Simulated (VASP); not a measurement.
# C₃NH, relaxation of the atoms: which settings are enough?

C₃NH, molecule in box, 5 atoms in the cell. PBE, relaxation of the atoms; PAW potentials C, N, H (PBE set). VASP 6.6.1.

Wanted: energy within 1 meV/atom; two shortest distances of each atom within 0.01 Å.

POSCAR:
```
HC3N
1.0
   10.0000000000      0.0000000000      0.0000000000
    0.0000000000     14.0000000000      0.0000000000
    0.0000000000      0.0000000000     10.0000000000
C N H
3 1 1
Direct
    0.4910730000      0.5970180000      0.5202630000
    0.4934000000      0.5128540000      0.5063970000
    0.5144890000      0.4148570000      0.4891200000
    0.5336070000      0.3308500000      0.4763220000
    0.4712960000      0.6671820000      0.5275840000
```

The series start from Force threshold EDIFFG (eV/Å): -0.02; Electronic threshold EDIFF (eV): 1e-6; Relaxation method: conjugate gradient, POTIM 0.5; Mixing and least electronic steps: default. Each series keeps the choices made before it, and each single choice may use up half of a tolerance.

## Force threshold EDIFFG (eV/Å)

| Force threshold EDIFFG (eV/Å) | Energy less reference (meV/atom) | Two shortest distances of each atom, largest deviation (Å) |
|---|---|---|
| -0.1 | 0.1 | 0.002 |
| -0.05 | 0.1 | 0.001 |
| -0.03 | 0.1 | 0.001 |
| -0.02 | 0.0 | 0.001 |
| -0.01 | 0.0 | 0.000 |
| -0.005 (reference) | 0.0 | 0.000 |
| -0.002 | no result | no result |

Chosen: -0.1, the loosest value from which every tighter one stays within half of the tolerance (runs without a result left aside).

## Electronic threshold EDIFF (eV)

| Electronic threshold EDIFF (eV) | Energy less reference (meV/atom) | Two shortest distances of each atom, largest deviation (Å) | Time (s) |
|---|---|---|---|
| 0.001 | 0.0 | 0.001 | 48 |
| 0.0001 | 0.0 | 0.000 | 59 |
| 1e-5 | 0.0 | 0.000 | 72 |
| 1e-6 | 0.0 | 0.000 | 98 |
| 1e-7 (reference) | 0.0 | 0.000 | 126 |

Chosen: 0.001, the loosest value from which every tighter one stays within half of the tolerance.

## Relaxation method

| Relaxation method | Energy less reference (meV/atom) | Two shortest distances of each atom, largest deviation (Å) |
|---|---|---|
| conjugate gradient, POTIM 0.5 | 0.0 | 0.000 |
| conjugate gradient, POTIM 0.2 | 0.0 | 0.003 |
| conjugate gradient, POTIM 1.0 | 0.0 | 0.002 |
| quasi-Newton, POTIM 0.5 | -0.1 | 0.001 |
| quasi-Newton, POTIM 0.3, 10 steps kept | 0.0 | 0.002 |
| quasi-Newton, POTIM 0.5, at least 5 electronic steps | -0.1 | 0.001 |
| damped dynamics, POTIM 0.2, SMASS 0.4 | no result | no result |
| damped dynamics, POTIM 0.4, SMASS 0.8 | crashed | crashed |
| velocity quench, POTIM 0.1 | ran out of time | ran out of time |

Chosen: quasi-Newton, POTIM 0.3, 10 steps kept; it ran faster than the first row here, though the host's load varied.

VASP's message at the runs that stop: internal error in: us.F  at line: 1398 internal ERROR SETYLM_AUG: 1 -3 3497 85 0 140 -4 If you are not a developer, you should not encounter this problem. Please submit a bug report.

## Mixing and least electronic steps

| Mixing and least electronic steps | Energy less reference (meV/atom) | Two shortest distances of each atom, largest deviation (Å) | SCF iterations |
|---|---|---|---|
| default | 0.0 | 0.000 | 48 |
| MAXMIX 40 | 0.0 | 0.001 | 47 |
| NELMIN 4 | 0.0 | 0.001 | 54 |
| NELMIN 4, MAXMIX 40 | 0.0 | 0.001 | 56 |
| ALGO Fast | 0.0 | 0.001 | 51 |

Chosen: default.

## All choices together

| Input | Energy less reference (meV/atom) | Two shortest distances of each atom, largest deviation (Å) |
|---|---|---|
| program defaults (naive) | 0.8 | 0.005 |
| chosen settings | 0.1 | 0.000 |
| reference settings throughout | 0.0 | 0.000 |

The tolerance is met.

## The input

INCAR:
```
SYSTEM = HC3N
  ALGO = Normal
  EDIFF = 0.001
  EDIFFG = -0.1
  ENCUT = 400
  IBRION = 1
  ISIF = 2
  ISMEAR = 0
  ISYM = 0
  KPAR = 1
  LASPH = .True.
  LCHARG = .False.
  LREAL = .False.
  LWAVE = .False.
  NELM = 100
  NFREE = 10
  NSW = 150
  POTIM = 0.3
  PREC = Normal
  SIGMA = 0.01
```

KPOINTS:
```
k-points
0
Gamma
  1 1 1
```

Commands:
```
cat potpaw_PBE.64/C/POTCAR potpaw_PBE.64/N/POTCAR potpaw_PBE.64/H/POTCAR > POTCAR
mpirun -np 4 vasp_gam > vasp.out
```

The naive input happens to agree within the tolerance here, in 44 s.

The chosen input took VASP 6.6.1 26 s on 4 cores (Intel Xeon 6975P-C (Granite Rapids)), a shared host.

## An input that fails: ionic step far too long

What the run shows: internal error in: us.F  at line: 1398 internal ERROR SETYLM_AUG: 57 -52 2286 41 56 92 -53 If you are not a developer, you should not encounter this problem. Please submit a bug report.

Changes against the starting input:
```
- NELM = 100
- IBRION = 2
- NSW = 150
- POTIM = 0.5
+ NELM = 60
+ IBRION = 3
+ NSW = 30
+ POTIM = 5.0
+ SMASS = 0.4
```
